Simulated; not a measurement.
Na started on a Be site in zincblende BeS, 64 atoms, charge +1

Computed with DFT, PBEsol, PAW, plane waves.

Command:

```sh
dft run in.yaml --threads 8 --pin off --max-ram 118750MiB --runs-dir r --events-out ev --progress --plain --backend cuda --devices 0, --max-vram 170GiB
```

The input less its lattice and atoms (starting moments on atoms near the defect: 2 μB in all):

```yaml
crystal:
  symmetry: { detect: false }
kpoints:
  mp_grid: { grid: [1, 1, 1], shift: [0.25, 0.25, 0.25] }
hamiltonian:
  xc: pbesol
total_charge: 1
magnetization:
  spin_polarized: true
scf:
  occupations: { method: fermi_dirac, width: 0.01 }
relax:
  f_tol: 0.03
  max_steps: 80
  escape_saddle: false
  adjacent_minimum: "off"
output:
  forces: true
  eigenvalues: true
  populations: true
  charged_corrections: { epsilon: 7.1 }
```

Start:

```xyz
64
Lattice="9.6760 0.0000 0.0000 0.0000 9.6760 0.0000 0.0000 0.0000 9.6760" Properties=species:S:1:pos:R:3 pbc="T T T"
Be    0.0360    9.6391    9.6647
Be    0.0055    9.6530    4.8286
Be    9.6667    4.8372    0.0029
Be    0.0023    4.8329    4.8436
Be    4.8408    0.0198    0.0210
Be    4.8395    0.0265    4.8598
Be    4.8717    4.8278    9.6443
Be    2.4198    2.3985    9.6560
Be    2.4503    2.4005    4.8382
Be    2.4099    7.2471    0.0183
Be    2.4197    7.2356    4.8404
Be    7.2403    2.4188    9.6644
Be    7.2543    2.4166    4.8490
Be    7.2110    7.2544    0.0089
Be    7.2617    7.2604    4.8833
Be    2.4016    9.6725    2.4168
Be    2.3964    0.0344    7.2632
Be    2.3997    4.8438    2.3728
Be    2.4303    4.8001    7.2705
Be    7.2711    0.0116    2.4170
Be    7.2813    9.6724    7.2314
Be    7.2663    4.8104    2.4021
Be    7.2420    4.8246    7.2505
Be    0.0080    2.4094    2.4165
Be    0.0120    2.4349    7.2510
Be    9.6725    7.2599    2.3944
Be    9.6577    7.2595    7.2895
Be    4.8304    2.4366    2.4106
Be    4.8341    2.4176    7.2336
Be    4.8529    7.2610    2.4084
Be    4.8764    7.2756    7.2928
Na    4.8239    4.8453    4.8302
S     1.2321    1.1971    1.2243
S     1.1759    1.2457    6.0189
S     1.2402    6.0386    1.2170
S     1.1920    6.0578    6.0728
S     6.0296    1.2359    1.2350
S     6.0455    1.2005    6.0492
S     6.0486    6.0495    1.2149
S     6.0610    6.0490    6.0064
S     3.6207    3.6247    1.2069
S     3.6013    3.6217    6.0488
S     3.6187    8.4725    1.1812
S     3.6456    8.5050    6.0309
S     8.4336    3.6383    1.2064
S     8.5162    3.6152    6.0839
S     8.5030    8.5118    1.2288
S     8.4997    8.4944    6.0535
S     3.6040    1.2121    3.6128
S     3.5917    1.2398    8.4969
S     3.6104    6.0656    3.6695
S     3.6445    6.0629    8.4328
S     8.4452    1.2504    3.6118
S     8.4495    1.2281    8.4775
S     8.4628    6.0443    3.6041
S     8.4817    6.0153    8.4604
S     1.2097    3.6211    3.6248
S     1.2183    3.6540    8.4667
S     1.1645    8.4950    3.6288
S     1.2041    8.4727    8.4731
S     6.0621    3.6256    3.6259
S     6.0641    3.6015    8.4561
S     6.0293    8.4575    3.6454
S     6.0619    8.4348    8.4661
```

Steps:

| step | energy less the first (eV) | largest force component (eV/Å) |
| --- | --- | --- |
| start | 0.000 | 3.624 |
| 1 | -2.599 | 1.496 |
| 2 | -3.319 | 0.782 |
| 3 | -3.440 | 0.195 |
| 4 | -3.449 | 0.188 |
| 5 | -3.462 | 0.019 |

A structure on the way, about -3.32 eV from the start:

```
Be Na S
1.0
     9.67599    0.00000    0.00000
     0.00000    9.67599    0.00000
     0.00000    0.00000    9.67599
Be Na S
31 1 32
Direct
  0.00109 0.00005 0.00023
  0.00018 0.99925 0.50209
  0.99946 0.50276 0.99941
  0.00028 0.50083 0.50019
  0.50209 0.99978 0.00004
  0.50038 0.00019 0.50072
  0.50074 0.50098 0.99946
  0.25175 0.25090 0.00115
  0.24542 0.24491 0.49794
  0.25113 0.75053 0.99997
  0.24740 0.75491 0.50383
  0.75050 0.25102 0.99908
  0.75517 0.24696 0.50393
  0.74944 0.75073 0.99973
  0.74976 0.74968 0.50424
  0.25059 0.00204 0.25082
  0.25059 0.00037 0.75075
  0.24474 0.49961 0.24457
  0.24647 0.50339 0.75511
  0.75103 0.00026 0.25058
  0.75111 0.99971 0.75021
  0.75572 0.50325 0.24679
  0.74978 0.50414 0.74943
  0.00134 0.25106 0.25114
  0.99992 0.25166 0.74995
  0.99956 0.75113 0.25057
  0.99908 0.75052 0.75085
  0.49904 0.24588 0.24507
  0.50350 0.24714 0.75449
  0.50388 0.75513 0.24750
  0.50442 0.75006 0.75034
  0.48820 0.48810 0.48983
  0.12572 0.12570 0.12557
  0.12301 0.12390 0.62703
  0.12389 0.62768 0.12324
  0.12455 0.62640 0.62592
  0.62679 0.12370 0.12309
  0.62551 0.12469 0.62579
  0.62583 0.62611 0.12508
  0.62952 0.62934 0.62824
  0.37603 0.37653 0.12565
  0.35131 0.35185 0.64760
  0.37416 0.87765 0.12364
  0.37639 0.87674 0.62619
  0.87715 0.37493 0.12351
  0.87654 0.37619 0.62649
  0.87586 0.87625 0.12519
  0.87666 0.87717 0.62571
  0.37577 0.12576 0.37552
  0.37362 0.12447 0.87831
  0.35309 0.64705 0.35442
  0.37644 0.62646 0.87493
  0.87719 0.12446 0.37415
  0.87540 0.12571 0.87546
  0.87599 0.62643 0.37550
  0.87644 0.62593 0.87657
  0.12534 0.37608 0.37537
  0.12419 0.37496 0.87767
  0.12316 0.87866 0.37440
  0.12499 0.87570 0.87583
  0.64727 0.35340 0.35368
  0.62630 0.37622 0.87551
  0.62629 0.87602 0.37591
  0.62563 0.87587 0.87621
```

End:

```
Be Na S
1.0
     9.67599    0.00000    0.00000
     0.00000    9.67599    0.00000
     0.00000    0.00000    9.67599
Be Na S
31 1 32
Direct
  0.00025 0.00044 0.00018
  0.99895 0.99911 0.50242
  0.99895 0.50292 0.99913
  0.00003 0.50044 0.50011
  0.50267 0.99917 0.99914
  0.50016 0.00026 0.50013
  0.50013 0.50043 0.99997
  0.25041 0.25062 0.00193
  0.24473 0.24497 0.50024
  0.24993 0.75064 0.99884
  0.24624 0.75591 0.50251
  0.75040 0.25017 0.99882
  0.75572 0.24645 0.50258
  0.75051 0.75079 0.99942
  0.75172 0.75202 0.50297
  0.25042 0.00215 0.25035
  0.24990 0.99903 0.75031
  0.24497 0.50070 0.24483
  0.24588 0.50306 0.75587
  0.75042 0.99913 0.24985
  0.75056 0.99977 0.75044
  0.75581 0.50301 0.24597
  0.75180 0.50344 0.75169
  0.00193 0.25069 0.25040
  0.99878 0.25011 0.75031
  0.99888 0.75063 0.24985
  0.99951 0.75075 0.75041
  0.50044 0.24518 0.24481
  0.50285 0.24622 0.75582
  0.50280 0.75600 0.24598
  0.50316 0.75207 0.75169
  0.49095 0.49114 0.49187
  0.12537 0.12566 0.12537
  0.12146 0.12168 0.62701
  0.12171 0.62734 0.12163
  0.12527 0.62576 0.62543
  0.62713 0.12193 0.12162
  0.62554 0.12554 0.62544
  0.62557 0.62575 0.12507
  0.63800 0.63831 0.63788
  0.37592 0.37616 0.12564
  0.35041 0.35070 0.65096
  0.37339 0.87929 0.12201
  0.37584 0.87621 0.62573
  0.87910 0.37359 0.12202
  0.87600 0.37613 0.62580
  0.87529 0.87553 0.12480
  0.87720 0.87745 0.62579
  0.37594 0.12602 0.37585
  0.37340 0.12210 0.87916
  0.35111 0.65078 0.35075
  0.37580 0.62606 0.87586
  0.87906 0.12232 0.37331
  0.87531 0.12513 0.87528
  0.87603 0.62612 0.37577
  0.87724 0.62617 0.87720
  0.12583 0.37617 0.37592
  0.12183 0.37358 0.87925
  0.12212 0.87926 0.37325
  0.12493 0.87549 0.87518
  0.65060 0.35127 0.35073
  0.62580 0.37610 0.87591
  0.62583 0.87632 0.37574
  0.62592 0.87757 0.87715
```

The run converged.

Time: 4.7 s of wall time on one NVIDIA GB200 with 8 processor threads, on a host shared with other runs; peak host memory 1.8 GiB.

How much energy did the relaxation gain, and which atom moved most?

3.46 eV in 5 steps, from a start with small random displacements; atom 51 (S) moved 0.42 Å, the median atom 0.04 Å (drift of the whole cell removed).

The moment started at 2 μB and ended at 2.0 μB; no other spin state is shown. The one k point has no symmetry partners, which can distort the end along one axis.
